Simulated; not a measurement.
An input:

```yaml
crystal:
  lattice:
    - [-2.4024105925, 2.4035291257, 1.3299117467]
    - [2.4035291257, -2.4024105925, 1.3299117467]
    - [2.4029638249, 2.4029638249, -1.3278631511]
  atoms:
    - { symbol: Si, position: [0.9999810443, 1.89557e-05, 0.0] }
    - { symbol: Si, position: [0.7500189557, 0.2499810443, 0.5] }
hamiltonian:
  xc: pbe
  pseudopotentials:
    kind: paw
    paw:
      Si: "pseudopotentials/Si.paw"
basis:
  ecutwfc: 420
  fft_grid_basis: typed
kpoints:
  mp_grid: { grid: [22, 22, 15], shift: [0, 0, 0] }
magnetization:
  spin_polarized: false
scf:
  occupations: { method: fermi_dirac, width: 0.1 }
```

and its output:

```
Engine: dft, x86_64-unknown-linux-gnu
Pseudopotentials: kind: paw
Pseudopotential: Si, paw, valence charge 4, recommended cutoff 420 eV (normal) 
Functional definition: PBE
  parameter kappa = 0.804
  parameter beta = 0.06672455060314922
  exchange = pbe_x(kappa = kappa, mu = beta*pi^2/3)
  correlation = pbe_c(beta = beta)
Crystal: 2 atoms, lattice volume = 30.724 Å³
Basis set: ecut = 420 eV, 601 PW (Γ)
Bands: 8, of which v1, the nominal top of the filled ones, is band 4 counted from 1 (3 counted from 0)
Symmetry: 4 space group operations
Space group: C2/c (ITA 15), of the structure as read, at distance tolerance 3.1e-5 Å
k-points: 1904 of 7260
Non-local potential: Si, projectors of the file, l = 0: 2, l = 1: 2, l = 2: 2
PAW form: soft (Blöchl's): semilocal exchange-correlation on the pseudo side does not see the compensation charge
PAW one-centre angular grid: Si, 110 points (default); XC on 64 Gauss nodes
Initial density: superposition of atomic densities (neutral atoms: chi_scale 0, normalization atom), corrected by the library's trained network
Initial wavefunctions: pseudopotential atomic-orbital guess
Functional: x = pbe(κ = 0.804, μ = 0.2195149727645171), c = pbe(β = 0.06672455060314922)
SCF iter   1: F=—  HF=-1271.053306 eV  |F-HF|=—  |Δ(HF+E_count)|=         —  Δρ=1.60e-3  dr2=3.19e-4  ethr=1.77e-3  ⟨swp⟩=5.1  Hψ=122391  notcnv=0
SCF iter   2: F=—  HF=-1271.053446 eV  |F-HF|=—  |Δ(HF+E_count)|=   1.40e-4  Δρ=9.29e-4  dr2=1.05e-4  ethr=3.98e-6  ⟨swp⟩=2.1  Hψ=34024  notcnv=0
SCF iter   3: F=—  HF=-1271.053541 eV  |F-HF|=—  |Δ(HF+E_count)|=   9.44e-5  Δρ=7.42e-5  dr2=1.43e-6  ethr=1.31e-6  ⟨swp⟩=2.0  Hψ=22915  notcnv=0
SCF iter   4: F=—  HF=-1271.053541 eV  |F-HF|=—  |Δ(HF+E_count)|=   7.45e-7  Δρ=2.32e-5  dr2=1.20e-7  ethr=1.78e-8  ⟨swp⟩=1.1  Hψ=15730  notcnv=0
iter 5 did not close the SCF: its close was put off for the readings that it lacked (scf_convergence_deferred on its scf_iter line)
SCF iter   5: F=-1271.053541 eV  HF=-1271.053541 eV  |F-HF|=1.27e-9  |Δ(HF+E_count)|=   2.23e-8  Δρ=2.36e-6  dr2=2.19e-9  ethr=1.50e-9  ⟨swp⟩=2.0  Hψ=22974  notcnv=0
SCF iter   6: F=-1271.053541 eV  HF=-1271.053541 eV  |F-HF|=2.30e-10  |Δ(HF+E_count)|=  6.19e-10  Δρ=9.28e-7  dr2=3.68e-10  ethr=2.73e-11  ⟨swp⟩=1.0  Hψ=45209  notcnv=0
SCF 1 converged in 6 iterations: F = -1271.053541 eV  dr2 = 3.68e-10
SCF converged after 6 iterations
Free energy (F): -1271.053541 eV
Harris-Foulkes:  -1271.053541 eV  (|F-HF|=2.30e-10)
Internal energy: -1271.029607 eV  (E = F + TS)
E sigma→0 (E₀):  -1271.041574 eV
Entropy (-TS):   -0.023935 eV (-11.967 meV/atom)
Fermi energy:    9.574535 eV
--- Per-component energies (eV) ---
  E_band       = 33.326280
  E_kinetic    = 81.588557
  E_local      = -4.848281  (includes V_loc(G=0)·N_el)
  E_nonlocal   = 50.966905
  E_hartree    = 2.434652
  E_xc         = -111.444927
  E_vxc        = -94.954907  (∫ρ·V_xc dr)
  E_paw        = -1024.835142  (= ΣΔE_a)
  E_vpaw       = -4.295326  (= ΣTr[D̂ρ^β])
  E_aug_tail   = 0.000014  (compensation charges beyond the density's cutoff)
  E_ewald      = -264.891385
  E_smearing   = -0.023935  (= −TS)
  E_closure    = 0.000000  (closes the sum)
  Σ components = -1271.053541   (vs F -1271.053541, Δ=0.00e0)
```

Command:

```sh
dft run input.yaml --threads 1 --pin off --max-ram 3584MiB --backend cpu --events-out ev --progress --plain --runs-dir out
```

On 1 thread of Intel(R) Xeon(R) Platinum 8259CL CPU @ 2.50GHz (Skylake/Cascade Lake) (shared host) this took about 37 s of wall time and 37 s of CPU time.
